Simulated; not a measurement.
Relaxed sheet of NbTeS (a trial structure of the 1H type), cell area A = 10.535 Å²:

```xyz
3
Lattice="3.4877 0.0000 0.0000 -1.7439 3.0205 0.0000 0.0000 0.0000 32.0000" Properties=species:S:1:pos:R:3 pbc="T T F"
Nb    0.0000    0.0000   16.1825
S     0.0000    2.0136   17.5976
Te    0.0000    2.0136   14.2199
```

Level of theory: DFT PBE+D3(BJ), scalar-relativistic, plane waves, PAW. Plane waves to 420 eV, a k mesh through Γ of 15×15×1 on the computed 3-atom cell and Gaussian smearing (0.10 eV); no spin polarisation. The sheet is isolated along c (Coulomb cut-off).

Under biaxial strain, atoms relaxed, stress positive in compression; ΔE is the free energy at this smearing, of which the stress is the derivative:

| strain (%) | σxx (N/m) | σyy (N/m) | ΔE (meV/cell) | thickness (Å) |
| --- | --- | --- | --- | --- |
| -2 | 2.464 | 2.464 | 31.33 | 3.433 |
| +2 | -2.126 | -2.126 | 29.11 | 3.326 |

Q: Which in-plane elastic constants follow from the stresses?

A: With εxx = εyy = ε the tension along x is (C11 + C12)ε. The central difference gives C11 + C12 = (2.464 − (-2.126))/0.04 = 114.8 N/m and C22 + C12 = 114.8 N/m. The layer modulus for a change of area, (C11 + C22 + 2C12)/4, is 57.4 N/m.

Q: Do the energies agree?

A: The second difference [ΔE(−ε) + ΔE(+ε)]/(A·ε²) = (31.33 + 29.11) meV/(10.535 Å² × 0.0004) × 16.02 N/m per eV/Å² = 229.8 N/m should equal C11 + C22 + 2C12 = 229.5 N/m; they differ by 0.1 %, so the two routes agree. The stress in compression and in tension differ in size because of the third-order constants.

Q: The unstrained thickness between the outer atoms is 3.378 Å. How does it respond?

A: d ln t/dε = (3.326 − 3.433)/(3.378 × 0.04) = -0.79: the sheet thins as it is stretched, as its bonds turn towards the plane.

Spin polarisation was left out, and a magnetic state may lie lower.

Wall times with 3 atoms in the input, where recorded: PBE+D3(BJ) cell relaxation, 86 s; PBE+D3(BJ) relaxation (5 runs), 83 s to 1.9 min each. They ran on one thread (processor not recorded). The times give a sense of scale, and aren't a controlled comparison. The program was a development build.
